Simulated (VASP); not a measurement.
# BaO in VASP: notebook

The runs below take BaO through work function, with PBE.

Everything below comes from runs of VASP 6.6.1. Logs are shortened: lines on timing, memory, paths and dates and some standing lists are left out, and cuts for length are marked.

## Step 1: The slab as given

The cell holds a slab with vacuum, 8 atoms: a = 3.903 Å, b = 3.903 Å, c = 22.280 Å, α = 90.00°, β = 90.00°, γ = 90.00°.

The cell was built by a generator and needn't be a form met in nature.

## Step 2: Work function, PBE

INCAR reads:

```
SYSTEM = BaO
ALGO = Normal
DIPOL = 0.5 0.5 0.500
EDIFF = 1E-6
ENCUT = 520
GGA = PE
IDIPOL = 3
ISIF = 2
ISMEAR = 0
KPAR = 2
LASPH = .True.
LCHARG = .True.
LDIPOL = .True.
LREAL = .False.
LVACPOTAV = .True.
LVHAR = .True.
LWAVE = .False.
NELM = 60
PREC = Accurate
SIGMA = 0.03
```

KPOINTS reads:

```
k-points
0
Gamma
  7 7 1
  0 0 0
```

POSCAR reads:

```
BaO                                     
1.0
    3.9032294000      0.0000000000      0.0000000000
    0.0000000000      3.9032294000      0.0000000000
    0.0000000000      0.0000000000     22.2800000000
  Ba              O             
     4     4
Direct
     0.0000000000000000    0.0000000000000000    0.3094987005398938
     0.5000000000000000    0.5000000000000000    0.4349103230282000
     1.0000000000000000    0.0000000000000000    0.5650896769717997
     0.5000000000000000    0.5000000000000000    0.6905012994601062
     0.5000000000000000    0.5000000000000000    0.3171367347547839
     0.0000000000000000    0.0000000000000000    0.4290476348803874
     0.5000000000000000    0.5000000000000000    0.5709523651196126
     0.0000000000000000    0.0000000000000000    0.6828632652452163
```

Potentials or basis: VASP PAW PBE potentials, release 64 (Ba_sv, O).

Started as:

```
> cat potpaw_PBE.64/Ba_sv/POTCAR potpaw_PBE.64/O/POTCAR > POTCAR
> mpirun -np 2 vasp_std > vasp.out
```

OUTCAR:

```text
SYSTEM = BaO
   EDIFF = 1E-6
   ENCUT = 520
   GGA = PE
   ISIF = 2
   ISMEAR = 0
   LASPH = .True.
   LREAL = .False.
   NELM = 60
   PREC = Accurate

 ion  position               nearest neighbor table
   1  0.000  0.000  0.309-   6 2.66   5 2.77   5 2.77   5 2.77   5 2.77   2 3.93   2 3.93   2 3.93
                             2 3.93
   2  0.500  0.500  0.435-   5 2.62   6 2.76   6 2.76   6 2.76   6 2.76   7 3.03   1 3.93   1 3.93
                             1 3.93   1 3.93   3 4.00   3 4.00   3 4.00   3 4.00
   3  0.000  0.000  0.565-   8 2.62   7 2.76   7 2.76   7 2.76   7 2.76   6 3.03   4 3.93   4 3.93
                             4 3.93   4 3.93   2 4.00   2 4.00   2 4.00   2 4.00
   4  0.500  0.500  0.691-   7 2.66   8 2.77   8 2.77   8 2.77   8 2.77   3 3.93   3 3.93   3 3.93
                             3 3.93
   5  0.500  0.500  0.317-   2 2.62   1 2.77   1 2.77   1 2.77   1 2.77
   6  0.000  0.000  0.429-   1 2.66   2 2.76   2 2.76   2 2.76   2 2.76   3 3.03
   7  0.500  0.500  0.571-   4 2.66   3 2.76   3 2.76   3 2.76   3 2.76   2 3.03
   8  0.000  0.000  0.683-   3 2.62   4 2.77   4 2.77   4 2.77   4 2.77

  LATTYP: Found a simple tetragonal cell.
 ALAT       =     3.9032294000
 C/A-ratio  =     5.7080939183

  Lattice vectors:

 A1 = (   3.9032294000,   0.0000000000,   0.0000000000)
 A2 = (   0.0000000000,   3.9032294000,   0.0000000000)
 A3 = (   0.0000000000,   0.0000000000,  22.2800000000)

Analysis of symmetry for initial positions (statically):
=====================================================================
 Subroutine PRICEL returns:
 Original cell was already a primitive cell.

 Routine SETGRP: Setting up the symmetry group for a
 simple tetragonal supercell.

 Subroutine GETGRP returns: Found 16 space group operations
 (whereof  8 operations were pure point group operations)
 out of a pool of 16 trial point group operations.

The static configuration has the point symmetry C_4v.
 The point group associated with its full space group is D_4h.

Analysis of symmetry for dynamics (positions and initial velocities):
=====================================================================
 Subroutine PRICEL returns:
 Original cell was already a primitive cell.

 Routine SETGRP: Setting up the symmetry group for a
 simple tetragonal supercell.

 Subroutine GETGRP returns: Found 16 space group operations
 (whereof  8 operations were pure point group operations)
 out of a pool of 16 trial point group operations.

The dynamic configuration has the point symmetry C_4v.
 The point group associated with its full space group is D_4h.

 Subroutine INISYM returns: Found 16 space group operations
 (whereof  8 operations are pure point group operations),
 and found     1 'primitive' translations

----------------------------------------------------------------------------------------

                                     Primitive cell

  volume of cell :     339.4403

  direct lattice vectors                    reciprocal lattice vectors
     3.903229400  0.000000000  0.000000000     0.256198111  0.000000000  0.000000000
     0.000000000  3.903229400  0.000000000     0.000000000  0.256198111  0.000000000
     0.000000000  0.000000000 22.280000000     0.000000000  0.000000000  0.044883303

  length of vectors
     3.903229400  3.903229400 22.280000000     0.256198111  0.256198111  0.044883303

  position of ions in fractional coordinates (direct lattice)
     0.000000000  0.000000000  0.309498701
     0.500000000  0.500000000  0.434910323
     0.000000000  0.000000000  0.565089677
     0.500000000  0.500000000  0.690501299
     0.500000000  0.500000000  0.317136735
     0.000000000  0.000000000  0.429047635
     0.500000000  0.500000000  0.570952365
     0.000000000  0.000000000  0.682863265

  ion indices of the primitive-cell ions
   primitive index   ion index
                 1           1
                 2           2
                 3           3
                 4           4
                 5           5
                 6           6
                 7           7
                 8           8

----------------------------------------------------------------------------------------

 KPOINTS: k-points

Automatic generation of k-mesh.
 Grid dimensions read from file:
 generate k-points for:    7    7    1

 Generating k-lattice:

  Cartesian coordinates                     Fractional coordinates (reciprocal lattice)
     0.036599730  0.000000000  0.000000000     0.142857143  0.000000000  0.000000000
     0.000000000  0.036599730  0.000000000     0.000000000  0.142857143  0.000000000
     0.000000000  0.000000000  0.044883303     0.000000000  0.000000000  1.000000000

  Length of vectors
     0.036599730  0.036599730  0.044883303

  Shift w.r.t. Gamma in fractional coordinates (k-lattice)
     0.000000000  0.000000000  0.000000000

 Subroutine IBZKPT returns following result:
 ===========================================

 Found     10 irreducible k-points:

 Following reciprocal coordinates:
            Coordinates               Weight
  0.000000  0.000000  0.000000      1.000000
  0.142857  0.000000  0.000000      4.000000
  0.285714  0.000000  0.000000      4.000000
  0.428571  0.000000  0.000000      4.000000
  0.142857  0.142857  0.000000      4.000000
  0.285714  0.142857  0.000000      8.000000
  0.428571  0.142857  0.000000      8.000000
  0.285714  0.285714  0.000000      4.000000
  0.428571  0.285714  0.000000      8.000000
  0.428571  0.428571  0.000000      4.000000
   k-points           NKPTS =     10   k-points in BZ     NKDIM =     10   number of bands    NBANDS=     38
   number of dos      NEDOS =    301   number of ions     NIONS =      8
   total plane-waves  NPLWV = 151200
   dimension x,y,z NGX =    30 NGY =   30 NGZ =  168
   dimension x,y,z NGXF=    60 NGYF=   60 NGZF=  336
   ions per type =               4   4
   NGX,Y,Z   is equivalent  to a cutoff of  12.78, 12.78, 12.54 a.u.
   NGXF,Y,Z  is equivalent  to a cutoff of  25.56, 25.56, 25.07 a.u.
 SYSTEM =  BaO
   PREC   = accura    normal or accurate (medium, high low for compatibility)
   ISTART =      0    job   : 0-new  1-cont  2-samecut
   ICHARG =      2    charge: 1-file 2-atom 10-const
   ISPIN  =      1    spin polarized calculation?
   LNONCOLLINEAR =      F non collinear calculations
   LSORBIT =      F    spin-orbit coupling
   LASPH  =      T    aspherical Exc in radial PAW
   ENCUT  =  520.0 eV  38.22 Ry    6.18 a.u.   7.26  7.26 41.43*2*pi/ulx,y,z
   NELM   =     60;   NELMIN=  2; NELMDL= -5     # of ELM steps
   EDIFF  = 0.1E-05   stopping-criterion for ELM
   LREAL  =      F    real-space projection
   EDIFFG = 0.1E-04   stopping-criterion for IOM
   NSW    =      0    number of steps for IOM
   IBRION =     -1    ionic relax: 0-MD 1-quasi-New 2-CG
   NFREE  =      0    steps in history (QN), initial steepest desc. (CG)
   ISIF   =      2    stress and relaxation
   ISYM   =      2    0-nonsym 1-usesym 2-fastsym
   POTIM  = 0.5000    time-step for ionic-motion
   TEBEG  =    0.0;   TEEND  =   0.0 temperature during run
   PSTRESS=    0.0 pullay stress
   NELECT =      64.0000    total number of electrons
   NUPDOWN=      -1.0000    fix difference up-down
   EMIN   =  10.00;   EMAX   =-10.00  energy-range for DOS
   EFERMI =   0.00;   METHOD = LEGACY
   ISMEAR =     0;   SIGMA  =   0.03  broadening in eV -4-tet -1-fermi 0-gaus
   EFERMI_NEDOS =   21; number of points for ismear=-14 and -15
   IALGO  =     38    algorithm
   IMIX   =      4    mixing-type and parameters
     AMIX     =   0.40;   BMIX     =  1.00
     AMIX_MAG =   1.60;   BMIX_MAG =  1.00
  volume/ion in A,a.u.               =      42.43       286.33
  Fermi-wavevector in a.u.,A,eV,Ry     =   0.938744  1.773968 11.989995  0.881240
  Thomas-Fermi vector in A             =   2.065986
   LORBIT       =      0    0 simple, 1 ext, 2 COOP (PROOUT), +10 PAW based schemes
   GGA     = PE    functional components
   LHFCALC =     F    Hartree Fock is set to
   AEXX    =    0.0000 exact exchange contribution
   IVDW    =     0    specifies the selected vdW correction
   LEPSILON=     F    determine dielectric tensor
   LRPA    =     F    only Hartree local field effects (RPA)
 non-spin polarized calculation
 Gauss-broadening in eV      SIGMA  =   0.03
  energy-cutoff  :      520.00
  volume of cell :      339.44
 maximum number of plane-waves:      9170
 NGX is ok and might be reduce to    30
   NGX = 15   NGY = 15   NGZ = 83

 dipolmoment           0.000000      0.000000      0.000000 electrons x Angstroem

 number of electron      64.0000012 magnetization

 dipolmoment           0.000000      0.000000     -0.000000 electrons x Angstroem

 Free energy of the ion-electron system (eV)
  ---------------------------------------------------
  ext. energy  EPLUGINS =         0.00000000
  ---------------------------------------------------
  free energy    TOTEN  =       -46.67110855 eV

  energy without entropy =      -46.67110855  energy(sigma->0) =      -46.67110855

 E-fermi :  -0.4051     XC(G=0):  -5.4405

 val. band max:       -0.5593733283   @ k =   0.4286   0.4286   0.0000
 cond. band min:       1.3430030818   @ k =   0.0000   0.0000   0.0000
 fundamental gap:      1.9023764101
 Fermi energy:        -0.4050653984

 k-point     1 :       0.0000    0.0000    0.0000
  band No.  band energies     occupation
      1     -26.5838      2.00000
      2     -26.5761      2.00000
      3     -26.2990      2.00000
      4     -26.1837      2.00000
      5     -15.7971      2.00000
      6     -15.7300      2.00000
[... 30 lines left out ...]
     37       2.7391      0.00000
     38       2.9589      0.00000

 k-point     2 :       0.1429    0.0000    0.0000
  band No.  band energies     occupation
      1     -26.5627      2.00000
      2     -26.5568      2.00000
      3     -26.2804      2.00000
      4     -26.1749      2.00000
      5     -15.8772      2.00000
      6     -15.8177      2.00000
[... 30 lines left out ...]
     37       2.9836      0.00000
     38       3.3518      0.00000

 k-point     3 :       0.2857    0.0000    0.0000
  band No.  band energies     occupation
      1     -26.5147      2.00000
      2     -26.5123      2.00000
      3     -26.2345      2.00000
      4     -26.1588      2.00000
      5     -16.0529      2.00000
      6     -16.0131      2.00000
[... 30 lines left out ...]
     37       3.8553      0.00000
     38       4.0018      0.00000

 k-point     4 :       0.4286    0.0000    0.0000
  band No.  band energies     occupation
      1     -26.4756      2.00000
      2     -26.4753      2.00000
      3     -26.1857      2.00000
      4     -26.1578      2.00000
      5     -16.1857      2.00000
      6     -16.1718      2.00000
[... 30 lines left out ...]
     37       4.1365      0.00000
     38       4.3413      0.00000
[... 129 lines left out ...]
      4     -26.1269      2.00000
      5     -16.0140      2.00000
      6     -15.9912      2.00000
[... 30 lines left out ...]
     37       3.8089      0.00000
     38       4.3756      0.00000

 k-point     9 :       0.4286    0.2857    0.0000
  band No.  band energies     occupation
      1     -26.4304      2.00000
      2     -26.4303      2.00000
      3     -26.1346      2.00000
      4     -26.1169      2.00000
      5     -15.9983      2.00000
      6     -15.9908      2.00000
[... 30 lines left out ...]
     37       3.7062      0.00000
     38       4.1932      0.00000

 k-point    10 :       0.4286    0.4286    0.0000
  band No.  band energies     occupation
      1     -26.4049      2.00000
      2     -26.4049      2.00000
      3     -26.1030      2.00000
      4     -26.0966      2.00000
      5     -15.8814      2.00000
      6     -15.8792      2.00000
[... 30 lines left out ...]
     37       4.0567      0.00000
     38       4.2252      0.00000

------------------------ aborting loop because EDIFF is reached ----------------------------------------

  FORCE on cell =-STRESS in cart. coord.  units (eV):
  Direction    XX          YY          ZZ          XY          YZ          ZX
  --------------------------------------------------------------------------------------
  -------------------------------------------------------------------------------------
  Total        0.2380470      0.2380470     -0.1239084      0.0000000      0.0000000      0.0000000
  in kB        1.1235956      1.1235956     -0.5848546      0.0000000      0.0000000      0.0000000
  external PRESSURE =       0.5541122 kB  Pullay stress =       0.0000000 kB

 VOLUME and BASIS-vectors are now :
 -----------------------------------------------------------------------------
  energy-cutoff  :      520.00
  volume of cell :      339.44
      direct lattice vectors                 reciprocal lattice vectors
     3.903229400  0.000000000  0.000000000     0.256198111  0.000000000  0.000000000
     0.000000000  3.903229400  0.000000000     0.000000000  0.256198111  0.000000000
     0.000000000  0.000000000 22.280000000     0.000000000  0.000000000  0.044883303

 POSITION                                       TOTAL-FORCE (eV/Angst)
 -----------------------------------------------------------------------------------
      0.00000      0.00000      6.89563         0.000000      0.000000      0.006104
      1.95161      1.95161      9.68980         0.000000      0.000000     -0.002685
      0.00000      0.00000     12.59020         0.000000     -0.000000      0.002685
      1.95161      1.95161     15.38437         0.000000     -0.000000     -0.006104
      1.95161      1.95161      7.06581         0.000000     -0.000000      0.001802
      0.00000      0.00000      9.55918         0.000000     -0.000000     -0.007986
      1.95161      1.95161     12.72082         0.000000      0.000000      0.007986
      0.00000      0.00000     15.21419         0.000000      0.000000     -0.001802
 -----------------------------------------------------------------------------------
    total drift:                                0.000000      0.000000     -0.000000

  FREE ENERGIE OF THE ION-ELECTRON SYSTEM (eV)
  ---------------------------------------------------
  free  energy   TOTEN  =       -46.6711085534 eV

  energy  without entropy=      -46.6711085534  energy(sigma->0) =      -46.67110855

 vacuum level on the upper side and lower side of the slab         2.374         2.374
```

Run time: 3.7 min. Hardware: 2 MPI ranks of Intel Xeon Platinum 8375C at 2.90GHz (Ice Lake), shared host; peak memory 0.43 GiB.

What came out:

```yaml
Free_energy: -46.6711 eV
Largest_force: 0.008 eV/Å
Band_gap_on_the_k_mesh: 1.90 eV, indirect (least direct gap 2.01 eV)
Ionisation_potential_of_the_upper_face: 2.93 eV
```

Forces in eV/Å, atoms in the order of the input:
```
Ba   0.000  0.000  0.006
Ba   0.000  0.000 -0.003
Ba   0.000  0.000  0.003
Ba   0.000  0.000 -0.006
O    0.000  0.000  0.002
O    0.000  0.000 -0.008
O    0.000  0.000  0.008
O    0.000  0.000 -0.002
```

Caveat: spin-orbit coupling is left out, which moves the levels of the heavy elements.

(Continued in part 2 of 2.)
